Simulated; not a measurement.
Level of theory: DFT PBE, scalar-relativistic, plane waves, PAW. All cells share a 420 eV cutoff and Γ-centred k meshes spaced at most about 0.3 Å⁻¹ (about 0.25 or finer for metals, 2π included). Spin is collinear.

These are static total energies at zero pressure.

**Question.** Which of these relaxed structures of GaO₅ is the lowest in energy?
A.
(parallel moments up to 1.3 μB)
Space group I4/m (No. 87). a = 6.087 Å, b = 6.087 Å, c = 3.962 Å, α = 90.00°, β = 90.00°, γ = 90.00°
```
atom  site  symmetry       x       y       z
  Ga    2a     4/m.. 0.0000  0.0000  0.0000
   O    8h       m.. 0.8433  0.2820  0.0000
   O    2b     4/m.. 0.0000  0.0000  0.5000
```

B.
(parallel moments up to 0.2 μB)
Space group P-43m (No. 215). a = 4.103 Å, b = 4.103 Å, c = 4.103 Å, α = 90.00°, β = 90.00°, γ = 90.00°
```
atom  site  symmetry       x       y       z
  Ga    1b      -43m  0.5000  0.5000  0.5000
   O    1a      -43m  0.0000  0.0000  0.0000
   O    4e       .3m  0.2359  0.2359  0.2359
```

**Answer.** A. The other, B, lies 66 meV/atom higher. Counting O atoms around Ga (those within 1.25 times the shortest such distance or 1.15 times the sum of covalent radii, 1.27 where that leaves under three): A has Ga 6; B has Ga 4. Both come from invented guesses. Even the lowest of the cells shown lies +0.74 eV/atom against the elements.

No dispersion correction is applied, so the spacing and binding between layers, chains or molecules are poorly described (I4/m), and this can change margins and order among such cells. The magnetic state reached may not be the lowest. Cells relaxed within their symmetry can be saddle points. Some types were kept out of the candidates beforehand, so the set may lack a known form.
